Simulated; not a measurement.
All numbers below come from DFT PBE, scalar-relativistic, plane waves, PAW, and for the lanthanide a 4f-in-core norm-conserving potential. All cells share a 690 eV cutoff and Γ-centred k meshes spaced at most about 0.3 Å⁻¹ (about 0.25 or finer for metals, 2π included). No spin polarisation.

All energies are static (0 K, no zero-point motion).

**Question.** Order these relaxed structures of SmAs by energy, lowest first, with the energy over the lowest of them.
A.

```
Sm As
1.0
     2.24911   -2.87802    0.00000
     2.24911    2.87802    0.00000
     0.00000    0.00000    3.82477
Sm As
1 1
Cartesian
  2.2491 0.0000 1.9124
  0.0000 0.0000 0.0000
```

B.

```
Sm As
1.0
     0.00000    2.97160    2.97160
     2.97160    0.00000    2.97160
     2.97160    2.97160    0.00000
Sm As
1 1
Direct
  0.50000 0.50000 0.50000
  0.00000 0.00000 0.00000
```

C.

```
Sm As
1.0
     5.36716    0.00000    0.00000
     0.00000    5.36716    0.00000
     0.00000    0.00000    3.34495
Sm As
2 2
Direct
  0.00000 0.00000 0.00000
  0.50000 0.50000 0.00000
  0.00000 0.50000 0.40684
  0.50000 0.00000 0.59316
```

D.

```
Sm As
1.0
     3.63301    0.00000    0.00000
     0.00000    3.63301    0.00000
     0.00000    0.00000    3.63301
Sm As
1 1
Cartesian
  1.8165 1.8165 1.8165
  0.0000 0.0000 0.0000
```

**Answer.** B (0 meV/atom), A (398 meV/atom), C (442 meV/atom), D (463 meV/atom). Forms: B rock salt type, Fm-3m; A Cmmm; C P4/nmm; D caesium chloride type, Pm-3m. Counting As atoms around Sm (those within 1.25 times the shortest such distance or 1.15 times the sum of covalent radii, 1.27 where that leaves under three; a plus sign parts nearer from farther groups): B has Sm 6; A has Sm 4+4; C has Sm 4+4; D has Sm 8. Origin: A and C, invented; B, invented, matching a COD cell; D, invented, matching a Materials Project cell.

For metals, differences of a few meV/atom aren't resolved. Cells relaxed within their symmetry can be saddle points. Some candidate types were left out of the draw beforehand, so a known form may be missing.

The lanthanide is trivalent by construction, without f bands, f moments or other valences.
